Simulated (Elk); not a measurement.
# Structural energies of virtual metals along a row

Elk 11.2.3 (with local patches), all-electron APW+lo under PBE, scalar-relativistic bands without spin–orbit coupling, R·Kmax = 7.5, k spacing 0.17 Å⁻¹, smearing 0.05 to 0.08 eV. Each row is a metal of one kind of atom with the nuclear charge Z (fractional values are virtual atoms), in bcc, fcc and hcp (c/a = 1.62) at the volume given, which was set and not relaxed, so trends mix Z with V. N(EF) comes from the interpolated density of states. Spin is left out. Energies are extrapolated to zero smearing and carry up to 10 meV/atom of mesh noise.

| Z | V (Å³/atom) | fcc − bcc (meV/atom) | hcp − bcc (meV/atom) | N(EF) bcc (states/eV) | sphere radius (bohr) |
| --- | --- | --- | --- | --- | --- |
| 55.00 | 116.55 | 0 | 3 | 1.34 | 2.60 |
| 55.26 | 102.74 | 2 | -1 | 1.45 | 2.60 |
| 55.42 | 98.96 | -1 | -3 | 1.47 | 2.60 |
| 56.00 | 63.44 | 18 | 16 | 1.32 | 2.60 |
| 56.44 | 48.83 | -25 | -23 | 1.89 | 2.60 |
| 56.78 | 45.23 | ? | ? | 2.37 | 2.60 |

Question: Give the missing entry: row "56.78", column "fcc − bcc (meV/atom)".

Answer: -86.

Question: What belongs in the row "56.78", column "hcp − bcc (meV/atom)"?

Answer: -77.

Timing: 18 timed runs behind this needed 13 to 92 s of wall time each (median 23 s), on one thread of various Arm Neoverse and Intel Xeon processors. Launch command: `OMP_NUM_THREADS=1 elk`. The hosts were shared, so the times are rough.
